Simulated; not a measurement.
V started on a Na site in rocksalt NaF, 64 atoms, charge +1

Theory: DFT, PBEsol, PAW, plane waves.

Command:

```sh
dft run in.yaml --threads 8 --pin off --max-ram 118750MiB --runs-dir r --events-out ev --progress --plain --backend cuda --devices 0, --max-vram 170GiB
```

The input less its lattice and atoms (starting moments on atoms near the defect: 1 μB in all):

```yaml
crystal:
  symmetry: { detect: false }
kpoints:
  mp_grid: { grid: [1, 1, 1], shift: [0.25, 0.25, 0.25] }
hamiltonian:
  xc: pbesol
total_charge: 1
magnetization:
  spin_polarized: true
scf:
  occupations: { method: fermi_dirac, width: 0.01 }
relax:
  f_tol: 0.03
  max_steps: 80
  escape_saddle: false
  adjacent_minimum: "off"
output:
  forces: true
  eigenvalues: true
  populations: true
  charged_corrections: { epsilon: 5.1 }
```

Start:

```
F Na V
1.0
     9.26000    0.00000    0.00000
     0.00000    9.26000    0.00000
     0.00000    0.00000    9.26000
F Na V
32 31 1
Direct
  0.25458 0.99999 0.00061
  0.24935 0.00415 0.49787
  0.25026 0.50150 0.99942
  0.25289 0.50188 0.49875
  0.74770 0.99988 0.99735
  0.75140 0.00160 0.49979
  0.74898 0.50053 0.00167
  0.75086 0.50153 0.49723
  0.00219 0.25127 0.99651
  0.00153 0.24986 0.49875
  0.00235 0.74778 0.00369
  0.99537 0.74875 0.49337
  0.50126 0.24898 0.99832
  0.50195 0.25340 0.49806
  0.49835 0.74563 0.00207
  0.50088 0.74984 0.50065
  0.99841 0.00414 0.24844
  0.99964 0.99586 0.74854
  0.00283 0.50110 0.24775
  0.00043 0.50067 0.75088
  0.50186 0.00154 0.24840
  0.49932 0.99948 0.74595
  0.49804 0.50503 0.24776
  0.49875 0.49946 0.74988
  0.25192 0.25307 0.25057
  0.25126 0.24996 0.74832
  0.25020 0.75070 0.25229
  0.25164 0.74963 0.74828
  0.74539 0.25421 0.24757
  0.75061 0.25335 0.74932
  0.75080 0.75073 0.24624
  0.74878 0.75282 0.74822
  0.99959 0.00003 0.99603
  0.99984 0.99773 0.49733
  0.00099 0.49927 0.99811
  0.00019 0.50081 0.50161
  0.50091 0.00056 0.00051
  0.49651 0.00103 0.50100
  0.50054 0.50140 0.99935
  0.24810 0.25123 0.99721
  0.25073 0.24872 0.49833
  0.25001 0.75261 0.99883
  0.24921 0.74983 0.49765
  0.74855 0.25047 0.00071
  0.74795 0.25296 0.50141
  0.75191 0.74692 0.99855
  0.74975 0.74804 0.49974
  0.24813 0.99883 0.25005
  0.25022 0.00183 0.74957
  0.25090 0.49785 0.25190
  0.24581 0.49980 0.75038
  0.75122 0.00340 0.25112
  0.75402 0.00193 0.75415
  0.75228 0.49892 0.24793
  0.75070 0.49866 0.75324
  0.99828 0.24959 0.25040
  0.99968 0.25004 0.75111
  0.99923 0.74920 0.25247
  0.00255 0.74881 0.75326
  0.50183 0.25072 0.25027
  0.50436 0.25227 0.75281
  0.49963 0.75101 0.24971
  0.49943 0.74964 0.74885
  0.50280 0.50176 0.49582
```

Steps:

| step | energy less the first (eV) | largest force component (eV/Å) |
| --- | --- | --- |
| start | 0.000 | 1.654 |
| 1 | -1.056 | 0.830 |
| 2 | -1.297 | 0.403 |
| 3 | -1.344 | 0.026 |
| 4 | -1.344 | 0.026 |

A structure on the way, about -1.30 eV from the start:

```xyz
64
Lattice="9.2600 0.0000 0.0000 0.0000 9.2600 0.0000 0.0000 0.0000 9.2600" Properties=species:S:1:pos:R:3 pbc="T T T"
F     2.3330    0.0031    9.2584
F     2.3443    0.0105    4.6204
F     2.3451    4.6339    9.2526
F     2.5744    4.6408    4.6281
F     6.9347    0.0075    9.2453
F     6.9227    0.0078    4.6228
F     6.9166    4.6375    9.2577
F     6.7132    4.6356    4.6219
F     0.0072    2.3295    9.2463
F     9.2592    2.3552    4.6257
F     0.0064    6.9429    0.0007
F     9.2535    6.9191    4.6073
F     4.6366    2.3467    9.2514
F     4.6360    2.5705    4.6215
F     4.6247    6.9105    9.2592
F     4.6344    6.7058    4.6322
F     9.2582    0.0213    2.3113
F     0.0002    9.2559    6.9347
F     0.0049    4.6313    2.3344
F     0.0016    4.6441    6.9105
F     4.6399    0.0032    2.3361
F     4.6264    0.0047    6.8948
F     4.6254    4.6456    2.5497
F     4.6327    4.6295    6.6820
F     2.3392    2.3395    2.3275
F     2.3299    2.3323    6.9214
F     2.3340    6.9398    2.3351
F     2.3314    6.9330    6.9149
F     6.9229    2.3417    2.3146
F     6.9326    2.3449    6.9199
F     6.9353    6.9324    2.3144
F     6.9321    6.9348    6.9225
Na    9.2591    0.0058    9.2504
Na    9.2562    0.0014    4.6203
Na    0.0116    4.6363    9.2559
Na    9.2519    4.6368    4.6240
Na    4.6325    0.0087    0.0003
Na    4.6303    9.2573    4.6271
Na    4.6271    4.6422    9.2576
Na    2.3031    2.3126    9.2513
Na    2.2912    2.2891    4.6212
Na    2.3080    6.9629    9.2538
Na    2.2935    6.9681    4.6165
Na    6.9500    2.3111    0.0006
Na    6.9590    2.2971    4.6273
Na    6.9572    6.9536    9.2573
Na    6.9690    6.9669    4.6267
Na    2.3039    9.2568    2.3008
Na    2.3113    0.0115    6.9514
Na    2.2951    4.6249    2.2943
Na    2.2879    4.6316    6.9668
Na    6.9596    0.0018    2.3078
Na    6.9619    0.0003    6.9593
Na    6.9749    4.6294    2.2845
Na    6.9691    4.6321    6.9748
Na    0.0033    2.3075    2.3083
Na    9.2584    2.3123    6.9532
Na    9.2592    6.9524    2.3095
Na    0.0092    6.9626    6.9587
Na    4.6363    2.2907    2.2909
Na    4.6378    2.3021    6.9741
Na    4.6342    6.9693    2.2853
Na    4.6313    6.9733    6.9639
V     4.6432    4.6375    4.6187
```

End:

```
F Na V
1.0
     9.26000    0.00000    0.00000
     0.00000    9.26000    0.00000
     0.00000    0.00000    9.26000
F Na V
32 31 1
Cartesian
  2.3287 0.0048 9.2543
  2.3523 0.0039 4.6241
  2.3534 4.6348 9.2558
  2.5304 4.6360 4.6247
  6.9361 0.0051 9.2539
  6.9119 0.0042 4.6237
  6.9123 4.6349 9.2549
  6.7361 4.6355 4.6237
  0.0030 2.3314 9.2537
  0.0009 2.3556 4.6240
  0.0029 6.9391 9.2547
  0.0016 6.9148 4.6236
  4.6322 2.3556 9.2557
  4.6320 2.5327 4.6237
  4.6324 6.9146 9.2543
  4.6319 6.7387 4.6240
  0.0026 0.0057 2.3198
  0.0022 0.0048 6.9289
  0.0022 4.6353 2.3444
  0.0017 4.6350 6.9047
  4.6325 0.0045 2.3444
  4.6321 0.0051 6.9036
  4.6333 4.6351 2.5206
  4.6330 4.6344 6.7264
  2.3299 2.3327 2.3224
  2.3300 2.3334 6.9268
  2.3304 6.9370 2.3223
  2.3298 6.9369 6.9267
  6.9347 2.3326 2.3217
  6.9341 2.3333 6.9268
  6.9351 6.9376 2.3217
  6.9349 6.9374 6.9262
  0.0023 0.0050 9.2542
  0.0019 0.0041 4.6246
  0.0040 4.6350 9.2546
  9.2588 4.6353 4.6249
  4.6325 0.0048 9.2548
  4.6315 0.0029 4.6237
  4.6325 4.6345 9.2575
  2.3074 2.3103 9.2549
  2.2944 2.2972 4.6247
  2.3082 6.9595 9.2544
  2.2939 6.9727 4.6247
  6.9570 2.3106 9.2553
  6.9684 2.2962 4.6244
  6.9573 6.9589 9.2540
  6.9692 6.9735 4.6247
  2.3072 0.0045 2.3002
  2.3081 0.0063 6.9488
  2.2940 4.6348 2.2872
  2.2938 4.6342 6.9629
  6.9575 0.0048 2.3004
  6.9566 0.0052 6.9488
  6.9715 4.6349 2.2860
  6.9704 4.6352 6.9637
  0.0025 2.3106 2.3012
  0.0013 2.3107 6.9481
  0.0023 6.9592 2.3009
  0.0031 6.9594 6.9490
  4.6320 2.2963 2.2866
  4.6323 2.2965 6.9633
  4.6325 6.9729 2.2856
  4.6315 6.9733 6.9634
  4.6327 4.6355 4.6240
```

The run converged.

Time: 5.4 s of wall time on one NVIDIA GB200 with 8 processor threads, on a host shared with other runs; peak host memory 1.9 GiB.

Q: How much energy did the relaxation gain, and which atom moved most?

A: 1.34 eV in 4 steps, from a start with small random displacements; atom 23 (F) moved 0.23 Å, the median atom 0.04 Å (drift of the whole cell removed).

The moment started at 1 μB and ended at 3.0 μB; no other spin state is shown. The one k point has no symmetry partners, which can distort the end along one axis.
